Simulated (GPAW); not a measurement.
# AlP (Pm-3m) in GPAW: eps q with BLYP

Aim: the eps q of AlP with BLYP.

Program: GPAW 26.7.0. These are calculated values, not measurements. Logs are shortened: lines on timing, memory, paths and dates and some standing lists are left out, and cuts for length are marked. The log counts tension as positive stress, the text compression.

### Step 1. The structure

Symmetry: Pm-3m, No. 221, cubic system. The conventional cell has a = 3.559 Å, b = 3.559 Å, c = 3.559 Å, α = 90.00°, β = 90.00°, γ = 90.00°. Around Al (site symmetry m-3m) lie 8 P at 3.08 Å. P (site symmetry m-3m) is surrounded by 8 Al at 3.08 Å.

The cell was built by a generator and needn't be a form met in nature.

### Step 2. Eps q, BLYP

run.py

```python
import numpy as np
from ase.dft.bandgap import bandgap
from ase.io import write
from ase.spacegroup import crystal
from gpaw import GPAW, PW, setup_paths
from gpaw.response.df import DielectricFunction

setup_paths.insert(0, '.')

# Al 1b
# P 1a
atoms = crystal(['Al', 'P'],
                basis=[[0.5, 0.5, 0.5],
                       [0.0, 0.0, 0.0]],
                spacegroup=221, setting=1,  # Pm-3m
                cellpar=[3.55923358, 3.55923358, 3.55923358, 90.0, 90.0, 90.0],
                primitive_cell=True)

calc = GPAW(mode=PW(500),
            xc='BLYP',
            kpts={'size': (6, 6, 6), 'gamma': True},
            occupations={'name': 'fermi-dirac', 'width': 0.05},
            nbands=11,
            convergence={'density': 1e-06},
            eigensolver={'name': 'davidson', 'niter': 2},
            maxiter=150,
            txt='gpaw.txt')
atoms.calc = calc
energy = atoms.get_potential_energy()
calc.write('gs.gpw')
write('result.traj', atoms)
print(f'Energy: {energy:.6f} eV')
print('Fermi level:', round(calc.get_fermi_level(), 4), 'eV')
print(f'Gap: {bandgap(calc)[0]:.4f} eV, direct: {bandgap(calc, direct=True)[0]:.4f} eV')

dense = calc.fixed_density(kpts={'size': (12, 12, 12), 'gamma': True},
                           nbands=30, convergence={'bands': 24, 'eigenstates': 1e-7},
                           update_fermi_level=True, txt='dense.txt')
dense.write('dense.gpw', mode='all')

df = DielectricFunction('dense.gpw', frequencies=np.array([0.0]), hilbert=False, eta=0.001,
                        ecut=80, nbands=24, txt='df.txt')
for q_c in [[0.0833333333, 0.0833333333, 0.0833333333], [0.1666666667, 0.1666666667, 0.1666666667], [0.25, 0.25, 0.25], [0.3333333333, 0.3333333333, 0.3333333333], [0.5, 0.5, 0.5], [0.75, 0.75, 0.75], [0.9166666667, 0.9166666667, 0.9166666667], [0.0833333333, 0.0, 0.0], [0.1666666667, 0.0, 0.0], [0.25, 0.0, 0.0], [0.3333333333, 0.0, 0.0], [0.5, 0.0, 0.0], [0.75, 0.0, 0.0], [0.9166666667, 0.0, 0.0]]:
    e0, e = df.get_dielectric_function(xc='ALDA', q_c=q_c, filename=None)
    q = np.linalg.norm(2 * np.pi * np.array(q_c) @ atoms.cell.reciprocal())
    print(q_c, f'|q| = {q:.4f} 1/A: eps {e0[0].real:.4f} without, {e[0].real:.4f} with local fields')
```

Potentials or basis: PAW data sets generated in the run's folder for this functional, pw.

The run is started by

```bash
gpaw-setup -f BLYP Al P
OMP_NUM_THREADS=1 python run.py
```

gpaw.txt:

```text
__  _  _
 | _ |_)|_||  |
 |__||  | ||/\| - 26.7.0

Input parameters:
  mode=PW(ecut=500.0),
  convergence={'density': 1e-06},
  eigensolver=Davidson(niter=2),
  kpts=MonkhorstPack(size=(6, 6, 6), gamma=True),
  maxiter=150,
  nbands=11,
  occupations=Occupations(name='fermi-dirac', width=0.05),
  xc=XC(name='BLYP')

Diagonalizing LCAO Hamiltonian
Converting LCAO to pw mode
   .--------.
  /|        |
 * |        |
 | |  Al    |
 | .--------.
 |/        /
 P--------*

Atoms  # Å, Bohr magnetons
|   | symbol |        x |        y |        z |    initial magnetic moments |
|---|--------|----------|----------|----------|-----------------------------|
| 0 |     Al | 1.779617 | 1.779617 | 1.779617 | ( 0.0000,  0.0000,  0.0000) |
| 1 |      P | 0.000000 | 0.000000 | 0.000000 | ( 0.0000,  0.0000,  0.0000) |

Unit cell  # Å
| periodic |        x |        y |        z |  lengths |    angles |
|----------|----------|----------|----------|----------|-----------|
|      yes | 3.559234 | 0.000000 | 0.000000 | 3.559234 | 90.000000 |
|      yes | 0.000000 | 3.559234 | 0.000000 | 3.559234 | 90.000000 |
|      yes | 0.000000 | 0.000000 | 3.559234 | 3.559234 | 90.000000 |

Number of symmetries: 48
Symmetry operations  # r_c * U_cc + t_c -> r_c
|    | kind |            matrix            |
|----|------|------------------------------|
|  0 |  E   |  1, 0, 0,  0, 1, 0,  0, 0, 1 |
|  1 |  σ   |  1, 0, 0,  0, 1, 0,  0, 0,-1 |
|  2 |  σ   |  1, 0, 0,  0, 0, 1,  0, 1, 0 |
|  3 |  C4  |  1, 0, 0,  0, 0, 1,  0,-1, 0 |
|  4 |  C4  |  1, 0, 0,  0, 0,-1,  0, 1, 0 |
|  5 |  σ   |  1, 0, 0,  0, 0,-1,  0,-1, 0 |
|  6 |  σ   |  1, 0, 0,  0,-1, 0,  0, 0, 1 |
|  7 |  C2  |  1, 0, 0,  0,-1, 0,  0, 0,-1 |
|  8 |  σ   |  0, 1, 0,  1, 0, 0,  0, 0, 1 |
|  9 |  C2  |  0, 1, 0,  1, 0, 0,  0, 0,-1 |
| 10 |  C3  |  0, 1, 0,  0, 0, 1,  1, 0, 0 |
| 11 |  S6  |  0, 1, 0,  0, 0, 1, -1, 0, 0 |
| 12 |  S6  |  0, 1, 0,  0, 0,-1,  1, 0, 0 |
| 13 |  C3  |  0, 1, 0,  0, 0,-1, -1, 0, 0 |
| 14 |  C4  |  0, 1, 0, -1, 0, 0,  0, 0, 1 |
| 15 |  S4  |  0, 1, 0, -1, 0, 0,  0, 0,-1 |
| 16 |  C3  |  0, 0, 1,  1, 0, 0,  0, 1, 0 |
| 17 |  S6  |  0, 0, 1,  1, 0, 0,  0,-1, 0 |
| 18 |  σ   |  0, 0, 1,  0, 1, 0,  1, 0, 0 |
| 19 |  C4  |  0, 0, 1,  0, 1, 0, -1, 0, 0 |
| 20 |  C2  |  0, 0, 1,  0,-1, 0,  1, 0, 0 |
| 21 |  S4  |  0, 0, 1,  0,-1, 0, -1, 0, 0 |
| 22 |  S6  |  0, 0, 1, -1, 0, 0,  0, 1, 0 |
| 23 |  C3  |  0, 0, 1, -1, 0, 0,  0,-1, 0 |
| 24 |  S6  |  0, 0,-1,  1, 0, 0,  0, 1, 0 |
| 25 |  C3  |  0, 0,-1,  1, 0, 0,  0,-1, 0 |
| 26 |  C4  |  0, 0,-1,  0, 1, 0,  1, 0, 0 |
| 27 |  σ   |  0, 0,-1,  0, 1, 0, -1, 0, 0 |
| 28 |  S4  |  0, 0,-1,  0,-1, 0,  1, 0, 0 |
| 29 |  C2  |  0, 0,-1,  0,-1, 0, -1, 0, 0 |
| 30 |  C3  |  0, 0,-1, -1, 0, 0,  0, 1, 0 |
| 31 |  S6  |  0, 0,-1, -1, 0, 0,  0,-1, 0 |
| 32 |  C4  |  0,-1, 0,  1, 0, 0,  0, 0, 1 |
| 33 |  S4  |  0,-1, 0,  1, 0, 0,  0, 0,-1 |
| 34 |  S6  |  0,-1, 0,  0, 0, 1,  1, 0, 0 |
| 35 |  C3  |  0,-1, 0,  0, 0, 1, -1, 0, 0 |
| 36 |  C3  |  0,-1, 0,  0, 0,-1,  1, 0, 0 |
| 37 |  S6  |  0,-1, 0,  0, 0,-1, -1, 0, 0 |
| 38 |  σ   |  0,-1, 0, -1, 0, 0,  0, 0, 1 |
| 39 |  C2  |  0,-1, 0, -1, 0, 0,  0, 0,-1 |
| 40 |  σ   | -1, 0, 0,  0, 1, 0,  0, 0, 1 |
| 41 |  C2  | -1, 0, 0,  0, 1, 0,  0, 0,-1 |
| 42 |  C2  | -1, 0, 0,  0, 0, 1,  0, 1, 0 |
| 43 |  S4  | -1, 0, 0,  0, 0, 1,  0,-1, 0 |
| 44 |  S4  | -1, 0, 0,  0, 0,-1,  0, 1, 0 |
| 45 |  C2  | -1, 0, 0,  0, 0,-1,  0,-1, 0 |
| 46 |  C2  | -1, 0, 0,  0,-1, 0,  0, 0, 1 |
| 47 |  i   | -1, 0, 0,  0,-1, 0,  0, 0,-1 |

BZ-sampling:
  Number of BZ points: 216
  Number of IBZ points: 20

  Monkhorst-Pack size: [6, 6, 6]
  Monkhorst-Pack shift: [0.08333333333333333, 0.08333333333333333, 0.08333333333333333]

K-points  # in reciprocal-cell coordinates
|     |                                coordinates |     weight |
|-----|--------------------------------------------|------------|
|   0 | (  0.00000000,   0.00000000,   0.00000000) | 0.00462963 |
|   1 | (  0.16666667,   0.00000000,   0.00000000) | 0.02777778 |
|   2 | (  0.16666667,   0.16666667,   0.00000000) | 0.05555556 |
|   3 | (  0.16666667,   0.16666667,   0.16666667) | 0.03703704 |
|   4 | (  0.33333333,   0.00000000,   0.00000000) | 0.02777778 |
|   5 | (  0.33333333,   0.16666667,   0.00000000) | 0.11111111 |
|   6 | (  0.33333333,   0.16666667,   0.16666667) | 0.11111111 |
|   7 | (  0.33333333,   0.33333333,   0.00000000) | 0.05555556 |
|   8 | (  0.33333333,   0.33333333,   0.16666667) | 0.11111111 |
|   9 | (  0.33333333,   0.33333333,   0.33333333) | 0.03703704 |
| ... |                                            |            |
|  19 | (  0.50000000,   0.50000000,   0.50000000) | 0.00462963 |

Plane wave coefficients: 1189
Cutoff: 500.0 eV

Spin-components: 1 (collinear spins)
Bands:           11
Projectors:      10
Spin-degeneracy: 2
Datatype:        complex128

Parallelization:
  kpt:    1
  domain: 1
  band:   1

Density:
  Valence electrons: 8.0
  Components: 1
  Grid points: [20 20 20]
  Charge: 0.0  # |e|

Potential:
  Grid points: [20 20 20]

species:
  Al:
    name:    Aluminium
    Z:       13.0
    valence: 3
    core:    10
    charge:  0.0  # [|e|]
    compensation charges:
      type: gauss
      rc: 0.34  # [Å]
      lmax: 2
    cutoffs:
      filter: 1.91  # [Å]
      core: 2.36  # [Å]
    projectors
    | kind |    occ | energy [eV] | rcut [Å] |
    |------|--------|-------------|----------|
    |   3s |  2.000 |      -7.631 |    1.085 |
    |   3p |  1.000 |      -2.564 |    1.085 |
    |    s |        |      19.581 |    1.085 |
    |    p |        |      24.648 |    1.085 |
    |    d |        |       0.000 |    1.085 |

    Using partial waves for Al as LCAO basis

  P:
    name:    Phosphorus
    Z:       15.0
    valence: 5
    core:    10
    charge:  0.0  # [|e|]
    compensation charges:
      type: gauss
      rc: 0.30  # [Å]
      lmax: 2
    cutoffs:
      filter: 1.69  # [Å]
      core: 1.81  # [Å]
    projectors
    | kind |    occ | energy [eV] | rcut [Å] |
    |------|--------|-------------|----------|
    |   3s |  2.000 |     -13.831 |    0.953 |
    |   3p |  3.000 |      -5.357 |    0.953 |
    |    s |        |      13.380 |    0.953 |
    |    p |        |      21.855 |    0.953 |
    |    d |        |       0.000 |    0.953 |

    Using partial waves for P as LCAO basis

Reference energy: -15915.184983  # eV

eigensolver:
  Davidson
  Converge bands: occupied
  niter=2

density mixing:
  MSR1-Mixer
  Pratt-step length: 0.05
  Maximum mixing coefficient: 0.75
  Old densities: 10
  SVD Regularization: 0.005
  Good broyden scale: 1.0
  Trust region scale: 1.0
  Backstep threshold: 4.0
  History deletion threshold: 6.0
  Fourier metric: weight=20.0, sigma=0.015

occupation numbers:
  Fermi-Dirac:
    width: 0.0500  # eV

poisson solver:
  ecut: 4000.0  # eV

xc functional:
  name: BLYP with 2 nearest neighbor stencil

convergence criteria:
- Maximum integral of absolute [dens]ity change: 1e-06 electrons / valence electron
- Maximum [total energy] change in last 3 cyles: 0.0005 eV / valence electron
- Maximum integral of absolute [eigenst]ate change: 4e-08 eV^2 / valence electron
maximum number of iterations: 150

SCF iterations
|iter     | |      energy | eigst |  dens |
|---------|-|-------------|-------|-------|
|iter:   1| |   -6.441800 | -0.39 |       |
|iter:   2| |   -6.411007 | -2.36 | -1.00 |
|iter:   3| |   -6.313973 | -2.68 | -1.05 |
|iter:   4| |   -6.313692 | -3.82 | -1.64 |
|iter:   5| |   -6.313856c| -4.40 | -2.03 |
|iter:   6| |   -6.313900c| -5.74 | -2.80 |
|iter:   7| |   -6.313917c| -6.69 | -3.31 |
|iter:   8| |   -6.313917c| -8.62c| -4.43 |
|iter:   9| |   -6.313917c| -9.40c| -4.93 |
|iter:  10| |   -6.313917c|-11.25c| -5.70 |
|iter:  11| |   -6.313917c|-12.18c| -6.34c|

Converged in 11 steps
Energy contributions relative to reference atoms: (reference = -15915.184983)

Energy contributions:
  Kinetic:          -4.146060
  Coulomb:           2.620165
  Zero:             -0.004024
  External:          0.000000
  Xc:               -4.776803
  Entropy:          -0.014390
  Spinorbit:         0.000000
  ----------------------------
  Free energy:      -6.321112
  Extrapolated:     -6.313917

dipole moment: (-9.687219, -9.687219, -9.687219)  # |e|*Ang

Fermi level: 4.730
Eigenvalues  # (at kpt = [0.000, 0.000, 0.000])
| band index |      eig [eV] | occ [0-2] |
|------------|---------------|-----------|
|          0 |        -6.512 |     2.000 |
|          1 |         2.881 |     2.000 |
|          2 |         4.222 |     2.000 |
|          3 |         4.222 |     2.000 |
|          4 |         4.222 |     2.000 |
|          5 |         9.085 |     0.000 |
|          6 |         9.085 |     0.000 |
|          7 |        12.480 |     0.000 |
|          8 |        12.480 |     0.000 |
|          9 |        12.480 |     0.000 |
|         10 |        16.018 |     0.000 |

No gap
No difference between direct/indirect transitions
# Writing to gs.gpw (mode='')
```

Wall time 2.5 min (1 thread of Arm Neoverse V2, shared host); peak memory 0.62 GiB.

What came out:

| Quantity | Value |
| --- | --- |
| Free energy | -6.3211 eV |
| Band gap on the k mesh | none (metal or under the smearing width) |
